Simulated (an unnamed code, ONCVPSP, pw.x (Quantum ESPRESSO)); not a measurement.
## From atom to crystal: ONCV potential for tantalum

ONCVPSP 4.0.1.1 (patched build) input, shortened (lines: element, Z, core and valence counts, functional; n l f; lmax; l rc ep ncon nbas qcut; lloc lpopt rc5 dvloc0; l nproj debl; icmod fcfact rcfact), PBE, scalar-relativistic:

```
  Ta 73.00   10    4        4      upf
    1    0    2.00
    2    0    2.00
    2    1    6.00
    3    0    2.00
    3    1    6.00
    3    2   10.00
    4    0    2.00
    4    1    6.00
    4    2   10.00
    4    3   14.00
    5    0    2.00
    5    1    6.00
    5    2    3.00
    6    0    2.00
    2
    0    1.45    0.00    4    9    7.40
    1    2.10    0.00    4    7    6.70
    2    1.80    0.00    4    7    5.60
    4    4    0.90    1.00
    0    2    3.50
    1    1    1.50
    2    2    2.50
    3    3.75    1.30
```

Crystal test: fcc Ta in pw.x 7.5, no spin, 13³ k-points, Fermi–Dirac smearing 0.01 Ry, cutoffs 65/260 Ry. The reference is all-electron LAPW (unnamed code) with the same functional, mesh and smearing; V0 and B0 come from Birch–Murnaghan fits to the pressures at five volumes. Errors are pseudo minus all-electron; Δ is the rms difference of the E(V) curves that follow from these fits, minima aligned, over ±6 % about the mean V0. Mesh and smearing are coarse, so the numbers serve the comparison and aren't converged zero-temperature values; the lattice is a test structure that the element need not adopt.

All-electron: a0 = 4.224 Å (V0 = 18.84 Å³/atom), B0 = 188.4 GPa.

Question: How far does the potential miss the all-electron equation of state?

Answer: mean pressure error (GPa): -5.21; a0 (Å): 4.185; a0 error (%): -0.92; B0 error (%): +4.8; Δ (meV/atom): 21.8. This is a poor potential for the solid.

| V (Å³/atom) | P all-electron (GPa) | P pseudo (GPa) |
| --- | --- | --- |
| 17.984 | 9.60 | 3.85 |
| 18.458 | 4.06 | -1.39 |
| 18.931 | -0.85 | -6.04 |
| 19.404 | -5.22 | -10.17 |
| 19.878 | -9.10 | -13.83 |

Question: At the middle volume, how do free energy and pressure move when the wave cutoff is lowered (ecutrho kept at four times it)?

Answer:

```
cutoff (Ry)  shift of F (meV/atom)  shift of P (GPa)
         29                +2205.8            -58.09
         39                 +359.4            -14.48
         52                  +30.0             -0.85
```

Input at the middle volume:

```
&control
  calculation='scf', prefix='x', pseudo_dir='./', outdir='./tmp', tstress=.true., disk_io='none'
/
&system
  ibrav=0, nat=1, ntyp=1, ecutwfc=65, ecutrho=260, nbnd=14,
  occupations='smearing', smearing='fd', degauss=0.01
/
&electrons
  conv_thr=1e-09, mixing_beta=0.4, electron_maxstep=70
/
ATOMIC_SPECIES
Ta 1.0 Ta.UPF
CELL_PARAMETERS angstrom
  0.00000000 2.11534489 2.11534489
  2.11534489 0.00000000 2.11534489
  2.11534489 2.11534489 0.00000000
ATOMIC_POSITIONS crystal
Ta 0.0000 0.0000 0.0000
K_POINTS automatic
13 13 13 0 0 0
```

```bash
pw.x < Ta.scf.in > Ta.scf.out
```

Lines of the output:

```
Message from routine setup:
     using ibrav=0 with symmetry is DISCOURAGED, use correct ibrav instead
     lattice parameter (alat)  =       5.6532  a.u.
     unit-cell volume          =     127.7527 (a.u.)^3
     number of electrons       =        13.00
     number of Kohn-Sham states=           14
     kinetic-energy cutoff     =      65.0000  Ry
     charge density cutoff     =     260.0000  Ry
     scf convergence threshold =      1.0E-09
     Exchange-correlation= PBE
     number of k points=    84  Fermi-Dirac smearing, width (Ry)=  0.0100
     iteration #  1     ecut=    65.00 Ry     beta= 0.40
     total energy              =    -125.64845468 Ry
     estimated scf accuracy    <       0.03248527 Ry
     iteration #  2     ecut=    65.00 Ry     beta= 0.40
     total energy              =    -125.64829944 Ry
     estimated scf accuracy    <       0.00628660 Ry
     iteration #  3     ecut=    65.00 Ry     beta= 0.40
     total energy              =    -125.64897704 Ry
     estimated scf accuracy    <       0.00034588 Ry
     iteration #  4     ecut=    65.00 Ry     beta= 0.40
     total energy              =    -125.64902275 Ry
     estimated scf accuracy    <       0.00000288 Ry
     iteration #  5     ecut=    65.00 Ry     beta= 0.40
     total energy              =    -125.64902567 Ry
     estimated scf accuracy    <       0.00000057 Ry
     iteration #  6     ecut=    65.00 Ry     beta= 0.40
     total energy              =    -125.64902570 Ry
     estimated scf accuracy    <       0.00000018 Ry
     iteration #  7     ecut=    65.00 Ry     beta= 0.40
     total energy              =    -125.64902571 Ry
     estimated scf accuracy    <          8.1E-09 Ry
     iteration #  8     ecut=    65.00 Ry     beta= 0.40
     total energy              =    -125.64902571 Ry
     estimated scf accuracy    <          3.0E-09 Ry
     iteration #  9     ecut=    65.00 Ry     beta= 0.40
     the Fermi energy is    17.6268 ev
!    total energy              =    -125.64902571 Ry
     estimated scf accuracy    <          4.8E-11 Ry
     smearing contrib. (-TS)   =      -0.00535661 Ry
     The total energy is F=E-TS. E is the sum of the following terms:
     one-electron contribution =     -20.15715381 Ry
     hartree contribution      =      15.45576953 Ry
     xc contribution           =     -24.02462220 Ry
     ewald contribution        =     -96.91766261 Ry
     convergence has been achieved in   9 iterations
          total   stress  (Ry/bohr**3)                   (kbar)     P=      -60.38
     Message from routine punch:
     Nothing written, as per user request (disk_io='none')
```

The run at the middle volume (84 k-points, 9 iterations) took about 34 s on one core of a shared host (Neoverse-N1, 64 threads, 124 GiB, load 61).
